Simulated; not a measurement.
Input deck for the program, then the block of the output on the nuclei.

The cell is a structure deposited in the COD, relaxed with PBE at fixed cell and then changed (z stretched by 3 %, ions relaxed).

```yaml
crystal:
  lattice:
    - [0.0, 11.17, 3.5329]
    - [5.83, 0.0, 3.5329]
    - [5.83, 11.17, 0.0]
  atoms:
    - { symbol: Ge, position: [0.0059605512, 0.0059605512, -0.0059605512] }
    - { symbol: Ge, position: [0.2559605512, 0.2559605512, 0.2440394488] }
    - { symbol: Ge, position: [0.0033322976, 0.9715588284, 0.2744803578] }
    - { symbol: Ge, position: [0.9715588284, 0.0033322976, 0.7506285162] }
    - { symbol: Ge, position: [0.4993714838, 0.9755196422, 0.2784411716] }
    - { symbol: Ge, position: [0.9755196422, 0.4993714838, 0.2466677024] }
    - { symbol: S, position: [0.2348458718, 0.1780730732, 0.9159362295] }
    - { symbol: S, position: [0.1780730732, 0.2348458718, 0.6711448255] }
    - { symbol: S, position: [0.5788551745, 0.3340637705, 0.0719269268] }
    - { symbol: S, position: [0.3340637705, 0.5788551745, 0.0151541282] }
    - { symbol: S, position: [0.6608002624, 1.0239388251, 0.3019273649] }
    - { symbol: S, position: [1.0239388251, 0.6608002624, 0.0133335476] }
    - { symbol: S, position: [0.2366664524, 0.9480726351, 0.2260611749] }
    - { symbol: S, position: [0.9480726351, 0.2366664524, 0.5891997376] }
    - { symbol: S, position: [0.7522927942, 0.613197496, 0.5040241028] }
    - { symbol: S, position: [0.613197496, 0.7522927942, 0.130485607] }
    - { symbol: S, position: [0.119514393, 0.7459758972, 0.636802504] }
    - { symbol: S, position: [0.7459758972, 0.119514393, 0.4977072058] }
kpoints:
  mp_grid: { grid: [6, 6, 6] }
scf:
  occupations: { method: fermi_dirac, width: 0.02 }
hamiltonian:
  xc: pbe
  pseudopotentials: { kind: paw }
output:
  forces: true
  stress: true
  populations: true
  efg:
    quadrupole_moments_barn: { Ge: -0.196, S: -0.0694 }
    contact_densities: true
relax:
  f_tol: 0.02
  max_steps: 60
```

```sh
dft run input.yaml --threads 4 --pin off --max-ram 8192MiB --backend cpu --events-out ev --progress --plain --runs-dir out
```

The run relaxes the ions first, and the block belongs to the relaxed positions.

Of the output, the block on the nuclei alone is shown; the set-up, the SCF iterations, energies, forces and stress are cut. One atom of each set with nearly equal values is shown.

```
--- PAW observables at the nuclei: V_zz in 10²¹ V/m², potentials from the cell's mean, atoms counted from 1 ---
  atom   1  Ge V_zz =    -1.964553   η = 0.0817   by run symmetry: allowed   C_q = +9.3105 MHz
            electrostatic potential = -4316.124387 V   contact ρ = 210241.689543 e/Å³
  atom   3  Ge V_zz =    -1.427017   η = 0.4247   by run symmetry: allowed   C_q = +6.7630 MHz
            electrostatic potential = -4316.127428 V   contact ρ = 210240.815034 e/Å³
  atom   7  S  V_zz =   -19.008660   η = 0.4088   by run symmetry: allowed   C_q = +31.8981 MHz
            electrostatic potential = -1630.067625 V   contact ρ = 19771.270557 e/Å³
  atom  11  S  V_zz =   -20.304697   η = 0.4224   by run symmetry: allowed   C_q = +34.0730 MHz
            electrostatic potential = -1630.180536 V   contact ρ = 19771.787773 e/Å³
  atom  15  S  V_zz =   -19.482573   η = 0.3918   by run symmetry: allowed   C_q = +32.6934 MHz
            electrostatic potential = -1630.118985 V   contact ρ = 19771.651148 e/Å³
```

The relaxation (4 steps) took 2.3 min of wall time (9 min of CPU time) and 2.7 GiB at its peak, on 4 threads of Intel Xeon Platinum 8488C (Sapphire Rapids) (x86_64; 16 cores open to the job, memory cap 8.0 GiB, no GPU), a shared host with a load of 0.4 a core.

The database positions were far from equilibrium, so the relaxed structure may not be the compound's real one.
